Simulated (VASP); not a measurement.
Write the native input for VASP 6.6.1 that does the following.

| Item | Value |
| --- | --- |
| Task | single point |
| Functional | PBE |
| Potentials or basis | VASP PAW PBE potentials, release 64 (O, Li_sv) |
| Cutoff | 520 eV |
| k mesh | 10 × 10 × 10 |
| Occupations | fermi-dirac, width 0.02 eV |
| Spin | no spin polarisation |
| Dipole correction | no |
| Further INCAR settings | ALGO = Normal; EDIFF = 1e-06; NBANDS = 13 |

The structure of Li2O lies in POSCAR:

```
Li2O
1.0
    0.0000000000      2.2863684468      2.2863684468
    2.2228074039      0.0000000000      2.2863684468
    2.2228074039      2.2863684468      0.0000000000
O Li
1 2
Direct
    0.0000000000      0.0000000000      0.0000000000
    0.2500000000      0.2500000000      0.2500000000
    0.7500000000      0.7500000000      0.7500000000
```

The cell was built by a generator and needn't be a form met in nature.

The cell isn't the ideal one: uniaxial_x strain -2.8%.

These files were run (other wordings do the same):

INCAR

```
ALGO = Normal ; EDIFF = 1E-6
ENCUT = 520 ; GGA = PE
ISIF = 2 ; ISMEAR = -1
LASPH = True ; LCHARG = False
LREAL = False ; LWAVE = False
NBANDS = 13 ; NELM = 100
PREC = Accurate ; SIGMA = 0.02
```

KPOINTS

```
k-points
0
Gamma
  10 10 10
```

Potentials or basis: VASP PAW PBE potentials, release 64 (O, Li_sv).

Command:

```sh
$ cat potpaw_PBE.64/O/POTCAR potpaw_PBE.64/Li_sv/POTCAR > POTCAR
$ mpirun -np 1 vasp_std > vasp.out
```

Results of the run:

```yaml
Band_gap_on_the_k_mesh: 4.97 eV, indirect (least direct gap 5.66 eV)
```

It took 43 s on 1 thread of AMD EPYC 7R43 64-Core Processor (Zen 3) (shared host), peak memory 0.11 GiB.
